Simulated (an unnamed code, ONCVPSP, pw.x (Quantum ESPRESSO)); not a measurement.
**B (Z = 5): does the ONCV potential hold in the solid?**

* Element: B (Z = 5)
* Generator: ONCVPSP 4.0.1.1 (patched build)
* Type: optimised norm-conserving Vanderbilt (ONCV)
* Functional: PBE
* Relativity: scalar-relativistic
* Frozen core: [He]
* Valence charge: 3
* Reference configuration: 2s2 2p1
* Partial waves: 2s: rc 1.10 bohr, ncon 3, nbas 7, qcut 4.8 1/bohr, local; 2p: rc 3.15 bohr, ncon 4, nbas 8, qcut 4.8 1/bohr, 1 projector; d scattering state at 0.34 Ha: rc 3.45 bohr, ncon 5, nbas 8, qcut 2.9 1/bohr, 1 projector
* Local potential: the s channel
* Core correction: none

Atomic tests: cutoffs needed: 12 Ha and 32 Ha (the cutoffs (Ha) at which the residual kinetic energy of the hardest occupied pseudo-wave falls to 1 and 0.1 mHa per electron); ghost test: no bound ghost flagged; no localised positive-energy state flagged; largest excitation error: +294 meV (all-electron minus pseudo) for 2s1 2p0, out of 4 test configurations.

Crystal test: diamond B in pw.x 7.5, no spin, 11³ k-points, Fermi–Dirac smearing 0.01 Ry, cutoffs 75/300 Ry. The reference is all-electron LAPW (unnamed code) with the same functional, mesh and smearing; V0 and B0 come from Birch–Murnaghan fits to the pressures at five volumes. Errors are pseudo minus all-electron; Δ is the rms difference of the E(V) curves that follow from these fits, minima aligned, over ±6 % about the mean V0. Mesh and smearing are coarse, so the numbers serve the comparison and aren't converged zero-temperature values; the lattice is a test structure that the element need not adopt.

All-electron: a0 = 4.053 Å (V0 = 8.32 Å³/atom), B0 = 175.9 GPa.

**Question.** How far does the potential miss the all-electron equation of state?

**Answer.** mean pressure error (GPa): -26.19. The pressure does not cross zero within the volumes sampled, so no fit is given. The largest radius (3.45 bohr) exceeds half the bond length (1.66 bohr), so the spheres overlap, which is one possible source of error among others. This is a poor potential for the solid.

```
V (Å³/atom)  P all-electron (GPa)  P pseudo (GPa)
      7.899                 10.02          -20.59
      8.107                  4.78          -23.45
      8.315                  0.11          -25.92
      8.523                 -4.05          -28.04
      8.731                 -7.77          -29.87
```

**Question.** At the middle volume, how do free energy and pressure move when the wave cutoff is lowered (ecutrho kept at four times it)?

**Answer.**

```csv
cutoff (Ry),shift of F (meV/atom),shift of P (GPa)
34,+10.2,+0.02
45,+6.5,-0.26
60,+0.7,-0.13
```

Input at the middle volume:

```
&control
  calculation='scf', prefix='x', pseudo_dir='./', outdir='./tmp', tstress=.true., disk_io='none'
/
&system
  ibrav=0, nat=2, ntyp=1, ecutwfc=75, ecutrho=300, nbnd=10,
  occupations='smearing', smearing='fd', degauss=0.01
/
&electrons
  conv_thr=1e-09, mixing_beta=0.4, electron_maxstep=70
/
ATOMIC_SPECIES
B 1.0 B.UPF
CELL_PARAMETERS angstrom
  0.00000000 2.02591281 2.02591281
  2.02591281 0.00000000 2.02591281
  2.02591281 2.02591281 0.00000000
ATOMIC_POSITIONS crystal
B 0.0000 0.0000 0.0000
B 0.2500 0.2500 0.2500
K_POINTS automatic
11 11 11 0 0 0
```

```bash
pw.x < B.scf.in > B.scf.out
```

Lines of the output:

```
Message from routine setup:
     using ibrav=0 with symmetry is DISCOURAGED, use correct ibrav instead
     lattice parameter (alat)  =       5.4142  a.u.
     unit-cell volume          =     112.2248 (a.u.)^3
     number of electrons       =         6.00
     number of Kohn-Sham states=           10
     kinetic-energy cutoff     =      75.0000  Ry
     charge density cutoff     =     300.0000  Ry
     scf convergence threshold =      1.0E-09
     Exchange-correlation= PBE
     number of k points=    56  Fermi-Dirac smearing, width (Ry)=  0.0100
     iteration #  1     ecut=    75.00 Ry     beta= 0.40
     total energy              =     -11.20637583 Ry
     estimated scf accuracy    <       0.03763561 Ry
     iteration #  2     ecut=    75.00 Ry     beta= 0.40
     total energy              =     -11.20502500 Ry
     estimated scf accuracy    <       0.01105669 Ry
     iteration #  3     ecut=    75.00 Ry     beta= 0.40
     total energy              =     -11.20555365 Ry
     estimated scf accuracy    <       0.00006300 Ry
     iteration #  4     ecut=    75.00 Ry     beta= 0.40
     total energy              =     -11.20555920 Ry
     estimated scf accuracy    <       0.00000203 Ry
     iteration #  5     ecut=    75.00 Ry     beta= 0.40
     total energy              =     -11.20555940 Ry
     estimated scf accuracy    <       0.00000006 Ry
     iteration #  6     ecut=    75.00 Ry     beta= 0.40
     total energy              =     -11.20555941 Ry
     estimated scf accuracy    <          4.3E-09 Ry
     iteration #  7     ecut=    75.00 Ry     beta= 0.40
     the Fermi energy is     6.1729 ev
!    total energy              =     -11.20555941 Ry
     estimated scf accuracy    <          1.2E-10 Ry
     smearing contrib. (-TS)   =      -0.00461731 Ry
     The total energy is F=E-TS. E is the sum of the following terms:
     one-electron contribution =       5.08552853 Ry
     hartree contribution      =       0.58094376 Ry
     xc contribution           =      -4.20391932 Ry
     ewald contribution        =     -12.66349507 Ry
     convergence has been achieved in   7 iterations
          total   stress  (Ry/bohr**3)                   (kbar)     P=     -259.17
     Message from routine punch:
     Nothing written, as per user request (disk_io='none')
```

The run at the middle volume (56 k-points, 7 iterations) took about 5.4 s on one core of a shared host (Neoverse-V2, 96 threads, 742 GiB, load 89).
